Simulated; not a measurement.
Theory: DFT PBE, scalar-relativistic, plane waves, PAW. All cells share a 420 eV cutoff and Γ-centred k meshes spaced at most about 0.3 Å⁻¹ (about 0.25 or finer for metals, 2π included). No spin polarisation.

Each guess is relaxed in cell and atoms at zero pressure, on a coarse mesh first where it starts far from rest and then on a converged one. The steps can't lower the symmetry of the start, but it can rise. Energies are static (0 K, no zero-point motion).

Two unrelaxed guesses for Ga4As3N:

A.

```yaml
crystal:
  lattice:
    - [5.38428, 0.00000, 0.00000]
    - [0.00000, 5.38428, 0.00000]
    - [0.00000, 0.00000, 5.38428]
  atoms:
    - { symbol: Ga, position: [0.50000, 0.50000, 0.50000] }
    - { symbol: Ga, position: [0.00000, 0.50000, 0.00000] }
    - { symbol: Ga, position: [0.50000, 0.00000, 0.00000] }
    - { symbol: Ga, position: [0.00000, 0.00000, 0.50000] }
    - { symbol: As, position: [0.50000, 0.00000, 0.50000] }
    - { symbol: As, position: [0.00000, 0.50000, 0.50000] }
    - { symbol: As, position: [0.50000, 0.50000, 0.00000] }
    - { symbol: N, position: [0.00000, 0.00000, 0.00000] }
```

B.

```yaml
crystal:
  lattice:
    - [5.38428, 0.00000, 0.00000]
    - [0.00000, 5.38428, 0.00000]
    - [0.00000, 0.00000, 5.38428]
  atoms:
    - { symbol: Ga, position: [0.00000, 0.50000, 0.50000] }
    - { symbol: Ga, position: [0.50000, 0.50000, 0.00000] }
    - { symbol: Ga, position: [0.00000, 0.00000, 0.00000] }
    - { symbol: Ga, position: [0.50000, 0.00000, 0.50000] }
    - { symbol: As, position: [0.50000, 0.00000, 0.00000] }
    - { symbol: As, position: [0.00000, 0.00000, 0.50000] }
    - { symbol: As, position: [0.00000, 0.50000, 0.00000] }
    - { symbol: N, position: [0.50000, 0.50000, 0.50000] }
```

Question: Which guess leads to the lower structure, and by how much?

Answer: Both fall into one structure. A: Pm-3m at 19.5 Å³/atom → Pm-3m at 17.5 Å³/atom; B: Pm-3m at 19.5 Å³/atom → Pm-3m at 17.5 Å³/atom. Conventional cell: a = 5.195 Å. Ga on a site of symmetry 4/mmm has 2 N at 2.60 Å and 4 As at 2.60 Å; around Ga on a site of symmetry m-3m lie 6 As at 2.60 Å; As is surrounded by 6 Ga at 2.60 Å; around N lie 6 Ga at 2.60 Å.

```
Ga As N
1.0
     5.19508    0.00000    0.00000
     0.00000    5.19508    0.00000
     0.00000    0.00000    5.19508
Ga As N
4 3 1
Direct
  0.00000 0.50000 0.50000
  0.50000 0.50000 0.00000
  0.00000 0.00000 0.00000
  0.50000 0.00000 0.50000
  0.50000 0.00000 0.00000
  0.00000 0.00000 0.50000
  0.00000 0.50000 0.00000
  0.50000 0.50000 0.50000
```

Ends held by symmetry can be saddle points. This end isn't the lowest form computed: that has As and N ordered on rock salt sites, space group I4/mmm (No. 139) and lies 189 meV/atom below it. Even the lowest of the cells shown lies +0.32 eV/atom against the elements. Some types were kept out of the candidates beforehand, so the set may lack a known form.
